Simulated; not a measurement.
## CaSe: least direct gap as volume per atom varies

All results are calculated. Band levels at named k points (names of the unstrained cell) at fixed atoms, from the valence top (v1 top filled band, c1 lowest empty), gap the least over mesh, points and any path between them, spin-unpolarised plane waves, DDH-PBE0 mixes 1/eps_inf of exact exchange.

Cell of the first row (space group P6_3/mmc, No. 194):
```
CELL_PARAMETERS angstrom
4.85540 0.00000 0.00000
-2.42770 4.20490 0.00000
0.00000 0.00000 5.69950
ATOMIC_POSITIONS crystal
Ca 0.33333 0.66667 0.93750
Ca 0.66667 0.33333 0.43750
Se 0.33333 0.66667 0.43750
Se 0.66667 0.33333 0.93750
```

Settings of every row: periodic directions 3; functional PBE; spin orbit no; potentials PAW; wave cutoff 420 eV; k mesh 6x6x4; smearing width 0.02 eV.

Point:
```
 name  a (fraction of the reciprocal vector)  b (fraction of the reciprocal vector)  c (fraction of the reciprocal vector)
Gamma                                      0                                      0                                      0
    M                                    0.5                                      0                                      0
    K                                 0.3333                                 0.3333                                      0
    A                                      0                                      0                                    0.5
    L                                    0.5                                      0                                    0.5
    H                                 0.3333                                 0.3333                                    0.5
```

Limits: semilocal functionals tend to give too small a gap; no spin-orbit coupling, which shifts gaps with heavier elements (CaSe); the cell comes from a prototype or a list of computed structures and needn't be the stable phase.

Limits of some rows: structure snapped to symmetry (row 3).

```
row  volume per atom (Å³)  least direct gap (eV)  band gap (eV)
  1                29.091                   2.72           2.25
  2                31.399                  2.603          2.423
  3                31.875                      ?              ?
  4                34.325                  2.435          2.435
  5                35.855                  2.345          2.345
```

Question: what least direct gap should row 3 give?

Worked fit of least direct gap. Take t = volume per atom − 33, in Å³. The shown rows have t = -3.909, -1.601, 1.325, 2.855. Their means are -0.3325 and 2.5258 eV; the sums about the means are S_tt = 27.31 and S_ty = -1.519, whose ratio is the slope. Least squares give least direct gap = 2.5073 − 0.05564 × t eV. The rows lie off it by -0.005, 0.007, 0.001, -0.003 (root mean square 0.0046 eV). The withheld row has t = -1.125, so the fit gives 2.5073 − 0.05564 × (-1.125) = 2.570 eV.

The calculation gave 2.576 eV. The fit lies 0.006 eV (1.6 % of the column's range) below it; its largest miss of a shown row is 0.007 eV.

The other values of row 3: band gap 2.453 eV.

Cost: 5 timed runs behind this (PBE single point; inputs of 4 atoms) took 3.4 to 7.5 s of wall time each (median 4 s), on 2 to 4 threads of Intel Xeon at 2.5 GHz (Skylake/Cascade Lake), where recorded. Launch command of the longest: `dft run input.yaml --threads 2 --pin off --max-ram 2211MiB --backend cpu --events-out ev --progress --plain --runs-dir out`. Some hosts were shared, and the program was a development build.
